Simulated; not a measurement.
## Relaxing cobalt (fcc)

All numbers below come from an electronic-structure code, DFT, LDA (PW92), plane waves (420 eV) with PAW, scalar-relativistic. The PAW files were generated under PBE, with cores re-solved for the functional.

k-point mesh 15×15×15, Fermi-Dirac smearing 0.05 eV, starting moments 1.70 μB. Cell and atoms relax.

Starting structure:

```
Co
1.0
     0.00000    1.76910    1.76910
     1.76910    0.00000    1.76910
     1.76910    1.76910    0.00000
Co
1
Cartesian
  0.0000 0.0000 0.0000
```

Q: What cell does the relaxation end in?

A: Fm-3m (spin ignored) with a = 3.428 Å; 10.07 Å³ per atom against 11.07 at the start (-9.0 %).

Q: How much energy does the relaxation gain?

A: 68.7 meV per atom.

Path of the relaxation (the plane waves are chosen anew near the end, which can shift the energy a little):

```tsv
step	E − E(final) (meV/atom)	V (Å³/atom)	P (GPa)	max force (eV/Å)
0	68.71	11.074	-20.35	0.000
1	11.94	10.487	-9.46	0.000
2	-0.92	10.025	1.41	0.000
3	-1.06	10.081	0.04	0.000
4	0.01	10.081	-0.19	0.000
5	-0.01	10.073	0.00	0.000
6	0.00	10.073	0.00	0.000
```

Q: Which magnetic state does it end in?

A: ferromagnetic, net 1.57 μB per atom; moments 1.61 μB.

Run time: the run behind this took 12 s on 2 threads (processor not recorded). The program was a development build.
